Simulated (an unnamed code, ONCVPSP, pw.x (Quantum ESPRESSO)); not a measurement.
## Ru (Z = 44): does the ONCV potential hold in the solid?

ruthenium, optimised norm-conserving Vanderbilt (ONCV), made with ONCVPSP 4.0.1.1 (patched build) (LDA (Perdew-Wang 92), scalar-relativistic). Core [Ar] 3d10, reference 4s2 4p6 4d7.5 5s0.5. Waves: 4s+5s: rc 1.80 bohr, ncon 4, nbas 7, qcut 8.7 1/bohr, 2 projectors; 4p: rc 1.60 bohr, ncon 4, nbas 7, qcut 9.1 1/bohr, 3 projectors, debl 3.3 Ha; 4d: rc 1.65 bohr, ncon 4, nbas 8, qcut 9.1 1/bohr, 1 projector. Local part: polynomial inside 1.25 bohr (lpopt 5, dvloc0 0 Ha). Core correction: Teter function, fcfact 4.5, rcfact 1.

Atomic tests: cutoffs needed: 25 Ha and 31 Ha (the cutoffs (Ha) at which the residual kinetic energy of the hardest occupied pseudo-wave falls to 1 and 0.1 mHa per electron); ghost test: no bound ghost flagged; no localised positive-energy state flagged; largest excitation error: +1.5 meV (all-electron minus pseudo) for 4s2 4p6 4d6 5s2, out of 4 test configurations.

Crystal test: fcc Ru in pw.x 7.5, no spin, 15³ k-points, Fermi–Dirac smearing 0.01 Ry, cutoffs 75/300 Ry. The reference is all-electron LAPW (unnamed code) with the same functional, mesh and smearing; V0 and B0 come from Birch–Murnaghan fits to the pressures at five volumes. Errors are pseudo minus all-electron; Δ is the rms difference of the E(V) curves that follow from these fits, minima aligned, over ±6 % about the mean V0. Mesh and smearing are coarse, so the numbers serve the comparison and aren't converged zero-temperature values; the lattice is a test structure that the element need not adopt.

```csv
V (Å³/atom),P all-electron (GPa),P pseudo (GPa)
12.471,21.99,22.71
12.799,10.74,11.36
13.127,0.99,1.53
13.455,-7.45,-6.99
13.783,-14.75,-14.35
```

All-electron: a0 = 3.748 Å (V0 = 13.16 Å³/atom), B0 = 357.6 GPa.

Pseudopotential: mean pressure error (GPa): +0.55; a0 (Å): 3.750; a0 error (%): +0.05; B0 error (%): +0.2; Δ (meV/atom): 1.5.

Problem. At the middle volume, how do free energy and pressure move when the wave cutoff is lowered (ecutrho kept at four times it)?

Solution.

```csv
cutoff (Ry),shift of F (meV/atom),shift of P (GPa)
34,+3366.6,-132.68
45,+649.7,-38.82
60,+40.0,-4.18
```

The run at the middle volume (120 k-points, 8 iterations) took about 38 s on one core of a shared host (Neoverse-N1, 64 threads, 124 GiB, load 52).
